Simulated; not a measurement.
The calculation used an electronic-structure code, DFT PBE, scalar-relativistic, plane waves, PAW. Settings: cutoff 420 eV, Γ-centred meshes spaced at most about 0.3 Å⁻¹, and about 0.25 Å⁻¹ or finer for metals (2π included), Gaussian smearing. No spin polarisation.

All energies are static (0 K, no zero-point motion).

Two relaxed structures of Be₃GeF₂:

1.

Space group P-3m1 (No. 164). a = 4.066 Å, b = 4.066 Å, c = 4.904 Å, α = 90.00°, β = 90.00°, γ = 120.00°
| atom | site | symmetry | x | y | z |
| --- | --- | --- | --- | --- | --- |
| Be | 2d | 3m. | 0.3333 | 0.6667 | 0.4103 |
| Be | 1b | -3m. | 0.0000 | 0.0000 | 0.5000 |
| Ge | 1a | -3m. | 0.0000 | 0.0000 | 0.0000 |
| F | 2d | 3m. | 0.3333 | 0.6667 | 0.0897 |

2.

Space group R-3m:H (No. 166). a = 4.584 Å, b = 4.584 Å, c = 11.331 Å, α = 90.00°, β = 90.00°, γ = 120.00°
| atom | site | symmetry | x | y | z |
| --- | --- | --- | --- | --- | --- |
| Be | 9d | .2/m | 0.1667 | 0.8333 | 0.8333 |
| Ge | 3b | -3m | 0.6667 | 0.3333 | 0.8333 |
| F | 6c | 3m | 0.0000 | 0.0000 | 0.7095 |

Question: Which would you expect to be lower, and how large is the difference?

Answer: Cell 1 is lower, by 10 meV/atom. Cell 1 has space group P-3m1 (No. 164), 11.7 Å³/atom and no gap on its mesh; cell 2 has space group R-3m (No. 166), 11.5 Å³/atom and no gap. The shortest distance is 1.57 Å (Be–F) in cell 1 and 1.93 Å (Be–F) in cell 2. In cell 1, Be on a site of symmetry 3m is surrounded by 1 F at 1.57 Å and 6 Be at 2.39–2.51 Å; around Ge lie 6 F at 2.39 Å and 2 Be at 2.45 Å; around F lie 1 Be at 1.57 Å and 3 Ge at 2.39 Å; 1 more site not described. In cell 2, Be is surrounded by 2 F at 1.93 Å, 4 Be at 2.29 Å and 2 Ge at 2.29 Å; around Ge lie 6 Be at 2.29 Å, 2 F at 2.37 Å and 6 F at 3.00 Å; around F lie 3 Be at 1.93 Å, 1 Ge at 2.37 Å, 3 F at 2.82 Å and 3 Ge at 3.00 Å. Both come from invented guesses.

For metals, differences of a few meV/atom aren't resolved. The zero gap of P-3m1 may come from the functional, which often closes small gaps. Cells relaxed within their symmetry can be saddle points.
